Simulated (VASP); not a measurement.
# SnGe7 (Amm2) in VASP: further runs

One crystal, SnGe7, is run at these levels: PBEsol; tasks: band structure.

Everything below comes from runs of VASP 6.6.1. Logs are shortened: lines on timing, memory, paths and dates and some standing lists are left out, and cuts for length are marked.

### Step 1. The crystal as given

It takes space group Amm2 (No. 38, orthorhombic). Conventional cell: a = 4.088 Å, b = 8.193 Å, c = 11.601 Å, α = 90.00°, β = 90.00°, γ = 90.00°. Sn (site symmetry mm2) is surrounded by 4 Ge at 2.57 to 2.60 Å. Ge (site symmetry m) has 4 Ge at 2.44 to 2.51 Å as nearest neighbours. Ge (site symmetry mm2) is surrounded by 4 Ge at 2.47 to 2.51 Å. Ge (site symmetry mm2) has 2 Ge at 2.44 Å and 2 Sn at 2.57 Å as nearest neighbours. Ge (site symmetry m) is surrounded by 3 Ge at 2.47 to 2.48 Å and 1 Sn at 2.60 Å. Around Ge (site symmetry mm2) lie 4 Ge at 2.51 Å.

The cell was built by a generator and needn't be a form met in nature.

### Step 2. Band structure, PBEsol

Input file INCAR:

```
  PREC = Accurate
  ENCUT = 520
  EDIFF = 1E-7
  ISMEAR = 0
  SIGMA = 0.03
  LREAL = F
  LASPH = T
  NELM = 80
  ALGO = Normal
  ISIF = 2
  LWAVE = F
  LCHARG = F
  GGA = PS
  NBANDS = 126
  ICORELEVEL = 1
  KPAR = 4
```

Input file KPOINTS:

```
Automatic mesh
0
Gamma
  6 6 6
```

Input file POSCAR:

```
SnGe7                                   
1.0
   -0.0063261156      5.7871292739     -5.8003695299
    5.7808031582      5.7808031582      0.0000000000
    5.7871292739     -0.0063261156     -5.8003695299
  Sn              Ge            
     2    14
Direct
     0.5003662320017955    0.9996337679982045    0.5003662320017955
     0.5003662320017955    0.4996337679982044    0.5003662320017955
     0.0003513472589455    0.0000246594236545    0.4995993338937383
     0.0003513472589455    0.5000246594236545    0.4995993338937383
     0.4995993338937383    0.0000246594236545    0.0003513472589455
     0.4995993338937383    0.5000246594236545    0.0003513472589455
     0.0005399913757441    0.9994600086242559    0.0005399913757441
     0.0005399913757441    0.4994600086242558    0.0005399913757441
     0.3653837917859296    0.3846162082140704    0.3653837917859296
     0.3653837917859296    0.8846162082140704    0.3653837917859296
     0.8883275260869263    0.3708155375092103    0.3700413988946532
     0.8883275260869263    0.8708155375092103    0.3700413988946532
     0.3700413988946532    0.3708155375092103    0.8883275260869263
     0.3700413988946532    0.8708155375092103    0.8883275260869263
     0.8753903787022743    0.3746096212977257    0.8753903787022743
     0.8753903787022743    0.8746096212977257    0.8753903787022743
```

Input file KPOINTS_OPT:

```
explicit points
6
Reciprocal
 0.0000000000  0.0000000000  0.0000000000 1
 0.3750000000  0.3750000000  0.7500000000 1
 0.5000000000  0.5000000000  0.5000000000 1
 0.6250000000  0.2500000000  0.6250000000 1
 0.5000000000  0.2500000000  0.7500000000 1
 0.5000000000  0.0000000000  0.5000000000 1
```

Potentials or basis: VASP PAW PBE potentials, release 64 (Sn_d, Ge_d).

On the command line:

```sh
$ cat potpaw_PBE.64/Sn_d/POTCAR potpaw_PBE.64/Ge_d/POTCAR > POTCAR
$ mpirun -np 4 vasp_std > vasp.out
```

OUTCAR:

```text
PREC = Accurate
   ENCUT = 520
   EDIFF = 1E-7
   ISMEAR = 0
   LREAL = F
   LASPH = T
   NELM = 80
   ISIF = 2
   GGA = PS

 ion  position               nearest neighbor table
   1  0.500  1.000  0.500-   9 2.57  10 2.57  12 2.60  14 2.60
   2  0.500  0.500  0.500-  10 2.57   9 2.57  11 2.60  13 2.60
   3  0.000  0.000  0.500-  10 2.44  11 2.48  12 2.48  16 2.51
   4  0.000  0.500  0.500-   9 2.44  12 2.48  11 2.48  15 2.51
   5  0.500  0.000  0.000-  10 2.44  13 2.48  14 2.48  16 2.51
   6  0.500  0.500  0.000-   9 2.44  14 2.48  13 2.48  15 2.51
[... 8 lines left out ...]
  15  0.875  0.375  0.875-   7 2.51   8 2.51   4 2.51   6 2.51
  16  0.875  0.875  0.875-   8 2.51   7 2.51   3 2.51   5 2.51

  LATTYP: Found a body centered orthorhombic cell.
 ALAT       =     8.1752902277
 B/A-ratio  =     1.0021886632
 C/A-ratio  =     1.4190002724

  Lattice vectors:

 A1 = (   5.7871292738,  -0.0063261157,   5.8003695299)
 A2 = (  -5.7871292739,   0.0063261156,   5.8003695299)
 A3 = (   0.0063261157,  -5.7871292738,  -5.8003695299)

Analysis of symmetry for initial positions (statically):
=====================================================================
 Subroutine PRICEL returns following result:

  LATTYP: Found a base centered orthorhombic cell.
 ALAT       =     8.1931831848
 B/A-ratio  =     1.4159013412
 C/A-ratio  =     0.4989080583

  Lattice vectors:

 A1 = (   2.8967276947,  -2.8967276948,   5.8003695299)
 A2 = (   2.8967276948,  -2.8967276947,  -5.8003695299)
 A3 = (   2.8904015791,   2.8904015791,   0.0000000000)

   2 primitive cells build up your supercell.

 Routine SETGRP: Setting up the symmetry group for a
 body centered orthorhombic supercell.

 Subroutine GETGRP returns: Found  4 space group operations
 (whereof  4 operations were pure point group operations)
 out of a pool of  8 trial point group operations.

The static configuration has the point symmetry C_2v.

Analysis of symmetry for dynamics (positions and initial velocities):
=====================================================================
 Subroutine PRICEL returns following result:

  LATTYP: Found a base centered orthorhombic cell.
 ALAT       =     8.1931831848
 B/A-ratio  =     1.4159013412
 C/A-ratio  =     0.4989080583

  Lattice vectors:

 A1 = (   2.8967276947,  -2.8967276948,   5.8003695299)
 A2 = (   2.8967276948,  -2.8967276947,  -5.8003695299)
 A3 = (   2.8904015791,   2.8904015791,   0.0000000000)

   2 primitive cells build up your supercell.

 Routine SETGRP: Setting up the symmetry group for a
 body centered orthorhombic supercell.

 Subroutine GETGRP returns: Found  4 space group operations
 (whereof  4 operations were pure point group operations)
 out of a pool of  8 trial point group operations.

The dynamic configuration has the point symmetry C_2v.

 Subroutine INISYM returns: Found  4 space group operations
 (whereof  4 operations are pure point group operations),
 and found     2 'primitive' translations

----------------------------------------------------------------------------------------

                                     Primitive cell

  volume of cell :     194.2592

  direct lattice vectors                    reciprocal lattice vectors
     2.896727695 -2.896727695  5.800369530     0.086304281 -0.086304281  0.086201404
     2.896727695 -2.896727695 -5.800369530     0.086304281 -0.086304281 -0.086201404
     2.890401579  2.890401579  0.000000000     0.172986343  0.172986343  0.000000000

  length of vectors
     7.101151270  7.101151270  4.087645114     0.149424027  0.149424027  0.244639633

  position of ions in fractional coordinates (direct lattice)
     0.499633768  0.500366232  0.000000000
     0.999648653  0.499599334  0.500000000
     0.500400666  0.000351347  0.500000000
     0.999460009  0.000539991  0.000000000
     0.634616208  0.365383792  0.500000000
[... 26 lines left out ...]
    -0.014384047  0.014384047 -0.014366901     0.166666667  0.000000000  0.000000000
     0.014415529  0.014415529  0.014366901    -0.000000000  0.166666667 -0.000000000
     0.014384047 -0.014384047 -0.014366901     0.000000000  0.000000000  0.166666667

  Length of vectors
     0.024904005  0.024940384  0.024904005

  Shift w.r.t. Gamma in fractional coordinates (k-lattice)
     0.000000000  0.000000000  0.000000000

 Subroutine IBZKPT returns following result:
 ===========================================

 Found     46 irreducible k-points:

 Following reciprocal coordinates:
            Coordinates               Weight
  0.000000  0.000000  0.000000      1.000000
  0.166667  0.000000  0.000000      4.000000
  0.333333  0.000000 -0.000000      4.000000
  0.500000  0.000000  0.000000      2.000000
 -0.000000  0.166667 -0.000000      4.000000
  0.166667  0.166667  0.000000      4.000000
[... 16 lines left out ...]
  0.500000  0.000000  0.166667      4.000000
 -0.333333  0.000000  0.166667      4.000000
 [... further k-points ...]
   k-points           NKPTS =     46   k-points in BZ     NKDIM =     46   number of bands    NBANDS=    126
   number of dos      NEDOS =    301   number of ions     NIONS =     16
   total plane-waves  NPLWV = 262144
   dimension x,y,z NGX =    64 NGY =   64 NGZ =   64
   dimension x,y,z NGXF=   128 NGYF=  128 NGZF=  128
   ions per type =               2  14
   NGX,Y,Z   is equivalent  to a cutoff of  12.99, 13.01, 12.99 a.u.
   NGXF,Y,Z  is equivalent  to a cutoff of  25.97, 26.03, 25.97 a.u.
 SYSTEM =  unknown system
   PREC   = accura    normal or accurate (medium, high low for compatibility)
   ISTART =      0    job   : 0-new  1-cont  2-samecut
   ICHARG =      2    charge: 1-file 2-atom 10-const
   ISPIN  =      1    spin polarized calculation?
   LNONCOLLINEAR =      F non collinear calculations
   LSORBIT =      F    spin-orbit coupling
   LASPH  =      T    aspherical Exc in radial PAW
   ENCUT  =  520.0 eV  38.22 Ry    6.18 a.u.  15.23 15.20 15.23*2*pi/ulx,y,z
   NELM   =     80;   NELMIN=  2; NELMDL= -5     # of ELM steps
   EDIFF  = 0.1E-06   stopping-criterion for ELM
   LREAL  =      F    real-space projection
   EDIFFG = 0.1E-05   stopping-criterion for IOM
   NSW    =      0    number of steps for IOM
   IBRION =     -1    ionic relax: 0-MD 1-quasi-New 2-CG
   NFREE  =      0    steps in history (QN), initial steepest desc. (CG)
   ISIF   =      2    stress and relaxation
   ISYM   =      2    0-nonsym 1-usesym 2-fastsym
   POTIM  = 0.5000    time-step for ionic-motion
   TEBEG  =    0.0;   TEEND  =   0.0 temperature during run
   PSTRESS=    0.0 pullay stress
   NELECT =     224.0000    total number of electrons
   NUPDOWN=      -1.0000    fix difference up-down
   EMIN   =  10.00;   EMAX   =-10.00  energy-range for DOS
   EFERMI =   0.00;   METHOD = LEGACY
   ISMEAR =     0;   SIGMA  =   0.03  broadening in eV -4-tet -1-fermi 0-gaus
   EFERMI_NEDOS =   21; number of points for ismear=-14 and -15
   IALGO  =     38    algorithm
   IMIX   =      4    mixing-type and parameters
     AMIX     =   0.40;   BMIX     =  1.00
     AMIX_MAG =   1.60;   BMIX_MAG =  1.00
  volume/ion in A,a.u.               =      24.28       163.87
  Fermi-wavevector in a.u.,A,eV,Ry     =   1.362554  2.574853 25.259936  1.856553
  Thomas-Fermi vector in A             =   2.489033
   LORBIT       =      0    0 simple, 1 ext, 2 COOP (PROOUT), +10 PAW based schemes
   GGA     = PS    functional components
   LHFCALC =     F    Hartree Fock is set to
   AEXX    =    0.0000 exact exchange contribution
   IVDW    =     0    specifies the selected vdW correction
   LEPSILON=     F    determine dielectric tensor
   LRPA    =     F    only Hartree local field effects (RPA)
 non-spin polarized calculation
 Gauss-broadening in eV      SIGMA  =   0.03
  energy-cutoff  :      520.00
  volume of cell :      388.52
 maximum number of plane-waves:     10483
 NGX is ok and might be reduce to    64
   NGX = 31   NGY = 31   NGZ = 31

 number of electron     223.9999967 magnetization

 Free energy of the ion-electron system (eV)
  ---------------------------------------------------
  ext. energy  EPLUGINS =         0.00000000
  ---------------------------------------------------
  free energy    TOTEN  =       -77.04857844 eV

  energy without entropy =      -77.04755333  energy(sigma->0) =      -77.04806589

 the core state eigenenergies are
   1-  1s -28997.8217  2s  -4369.3591  2p  -3920.9759  3s   -835.5716  3p   -689.1190
       3d   -463.8372  4s   -124.4455  4p    -80.2179
   2-  1s -28997.8217  2s  -4369.3591  2p  -3920.9759  3s   -835.5716  3p   -689.1190
       3d   -463.8372  4s   -124.4455  4p    -80.2179
   3-  1s -10950.3332  2s  -1362.1344  2p  -1188.9997  3s   -158.9778  3p   -106.1046

   4-  1s -10950.3332  2s  -1362.1344  2p  -1188.9997  3s   -158.9778  3p   -106.1046

   5-  1s -10950.3332  2s  -1362.1344  2p  -1188.9997  3s   -158.9778  3p   -106.1046
[... 19 lines left out ...]
  15-  1s -10950.4270  2s  -1362.2166  2p  -1189.0835  3s   -159.0517  3p   -106.1782

  16-  1s -10950.4270  2s  -1362.2166  2p  -1189.0835  3s   -159.0517  3p   -106.1782

 E-fermi :   4.8615     XC(G=0):  -9.9156

 val. band max:        4.8549421675   @ k =   0.1667   0.0000   0.0000
 cond. band min:       4.8644644757   @ k =  -0.1667   0.0000   0.1667
 fundamental gap:      0.0095223082
 Fermi energy:         4.8614529339

 k-point     1 :       0.0000    0.0000    0.0000
  band No.  band energies     occupation
      1     -19.9768      2.00000
      2     -19.9730      2.00000
      3     -19.9645      2.00000
      4     -19.9599      2.00000
      5     -19.9547      2.00000
      6     -19.9515      2.00000
[... 3037 lines left out ...]
    123       7.9625      0.00000
    124       7.9820      0.00000

 [... further k-points ...]

 [bands above 124 left out]

------------------------ aborting loop because EDIFF is reached ----------------------------------------

  FORCE on cell =-STRESS in cart. coord.  units (eV):
  Direction    XX          YY          ZZ          XY          YZ          ZX
  --------------------------------------------------------------------------------------
  -------------------------------------------------------------------------------------
  Total       -0.0994834     -0.0994834     -0.1013594     -0.0045811      0.0000000      0.0000000
  in kB       -0.4102511     -0.4102511     -0.4179875     -0.0188917      0.0000000      0.0000000
  external PRESSURE =      -0.4128299 kB  Pullay stress =       0.0000000 kB

 VOLUME and BASIS-vectors are now :
 -----------------------------------------------------------------------------
  energy-cutoff  :      520.00
  volume of cell :      388.52
      direct lattice vectors                 reciprocal lattice vectors
    -0.006326116  5.787129274 -5.800369530    -0.086304281  0.086304281 -0.086201404
     5.780803158  5.780803158  0.000000000     0.086493172  0.086493172  0.086201404
     5.787129274 -0.006326116 -5.800369530     0.086304281 -0.086304281 -0.086201404

 POSITION                                       TOTAL-FORCE (eV/Angst)
 -----------------------------------------------------------------------------------
      8.67120      8.67120     -5.80462         0.000000      0.000000     -0.000923
      5.78080      5.78080     -5.80462         0.000000      0.000000     -0.000923
      2.89139     -0.00098     -2.89990         0.001879     -0.001879      0.002291
      5.78179      2.88942     -2.89990         0.001879     -0.001879      0.002291
     -0.00098      2.89139     -2.89990        -0.001879      0.001879      0.002291
      2.88942      5.78179     -2.89990        -0.001879      0.001879      0.002291
[... 8 lines left out ...]
      7.22600      7.22600    -10.15518         0.000000      0.000000     -0.003966
     10.11641     10.11641    -10.15518         0.000000      0.000000     -0.003966
 -----------------------------------------------------------------------------------
    total drift:                                0.000001      0.000001     -0.001564

  FREE ENERGIE OF THE ION-ELECTRON SYSTEM (eV)
  ---------------------------------------------------
  free  energy   TOTEN  =       -77.0485784441 eV

  energy  without entropy=      -77.0475533346  energy(sigma->0) =      -77.04806589
```

Wall time 22 min (4 MPI ranks of Intel Xeon Platinum 8488C (Sapphire Rapids), shared host); peak memory 2.4 GiB.

What came out:

```
Free energy             : -77.0486 eV
Pressure                : 0.0 GPa
Largest force           : 0.005 eV/Å
Band gap along the path : none (metal or under the smearing width)
```

Forces on the atoms (eV/Å):
```
Sn   0.000  0.000 -0.001
Sn   0.000  0.000 -0.001
Ge   0.002 -0.002  0.002
Ge   0.002 -0.002  0.002
Ge  -0.002  0.002  0.002
Ge  -0.002  0.002  0.002
Ge   0.000  0.000 -0.002
Ge   0.000  0.000 -0.002
Ge   0.000  0.000  0.005
Ge   0.000  0.000  0.005
Ge   0.001 -0.001 -0.001
Ge   0.001 -0.001 -0.001
Ge  -0.001  0.001 -0.001
Ge  -0.001  0.001 -0.001
Ge   0.000  0.000 -0.004
Ge   0.000  0.000 -0.004
```

Core levels (eV, on the scale of the bands):
| atom | levels |
| --- | --- |
| 1 Sn | 1s -28997.8, 2s -4369.4, 2p -3921.0, 3s -835.6, 3p -689.1, 3d -463.8, 4s -124.4, 4p -80.2 |
| 2 Sn | 1s -28997.8, 2s -4369.4, 2p -3921.0, 3s -835.6, 3p -689.1, 3d -463.8, 4s -124.4, 4p -80.2 |
| 3 Ge | 1s -10950.3, 2s -1362.1, 2p -1189.0, 3s -159.0, 3p -106.1 |
| 4 Ge | 1s -10950.3, 2s -1362.1, 2p -1189.0, 3s -159.0, 3p -106.1 |
| 5 Ge | 1s -10950.3, 2s -1362.1, 2p -1189.0, 3s -159.0, 3p -106.1 |
| 6 Ge | 1s -10950.3, 2s -1362.1, 2p -1189.0, 3s -159.0, 3p -106.1 |

Caveat: the PAW data sets were made with another functional, which shifts forces and pressure a little; spin-orbit coupling is left out, which moves the levels of the heavy elements.

[end of part 1 of 2]
